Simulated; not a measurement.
# Yb12Sn4HO4 with scf.algorithm, basis.ecutrho_ratio changed

Computed with a plane-wave PAW code (scalar-relativistic, PAW set soft_2): PBE, no spin polarisation, 420 eV cutoff, k-mesh 3×3×3. These are the settings of the reference run.

Cell:

```
cell
1.0
    -4.8001    4.8001    4.8001
     4.8001   -4.8001    4.8001
     4.8001    4.8001   -4.8001
Yb Sn O H
12 4 4 1
Direct
  0.4960 0.7509 0.7464
  0.0060 0.2510 0.7563
  0.0027 0.7509 0.2531
  0.4929 0.2510 0.2432
  0.2495 0.4945 0.2432
  0.7493 0.0041 0.2531
  0.7493 0.4975 0.7464
  0.2495 0.0076 0.7563
  0.7495 0.7510 0.4999
  0.2493 0.2509 0.4996
  0.2493 0.7510 0.9997
  0.7495 0.2509 0.9998
  0.9994 0.5009 0.4997
  0.4994 0.0009 0.4997
  0.5158 0.5173 0.9997
  0.9830 0.9846 0.9997
  0.4979 0.4995 0.4968
  0.0008 0.0024 0.5026
  0.0008 0.4995 0.9997
  0.4979 0.0024 0.9997
  0.2496 0.2512 0.9997
```

The reference run of this cell is solved again as a single point with these keys changed:

| key | reference run | changed run |
| --- | --- | --- |
| scf.algorithm | not typed | density_mixing |
| basis.ecutrho_ratio | not typed | 12 |

Question: How does the changed run end?

Answer: 

```
                                    quantity  reference run  changed run
energy, changed less reference (meV an atom)              0          0.0
                        largest force (eV/Å)           0.00         0.00
                        gap on the mesh (eV)           0.00         0.00
```

The results hardly move, so these settings together matter little here, or the typed value is the one that the program takes anyway. It took 8 iterations from the trained starting density.

Caveats: the reference run: 4f shell without a U, which puts 4f levels too near the Fermi level; a single point, atoms not relaxed again.

Cost: 4 timed runs behind this (inputs of 5 to 21 atoms) needed 5.8 s to 2.6 min of wall time each, on 8 threads of Arm Neoverse V2. Among them: PBE single point (20 atoms), 5.8 s; PBE cell relaxation (5 atoms), 7.8 s; PBE relaxation (21 atoms), 2.6 min. Launch command: `dft run input.yaml --threads 8 --pin off --max-ram 14336MiB --backend cpu --events-out ev --progress --plain --runs-dir out`. This isn't a like-for-like benchmark. The hosts were shared with other jobs. The program was a development build.
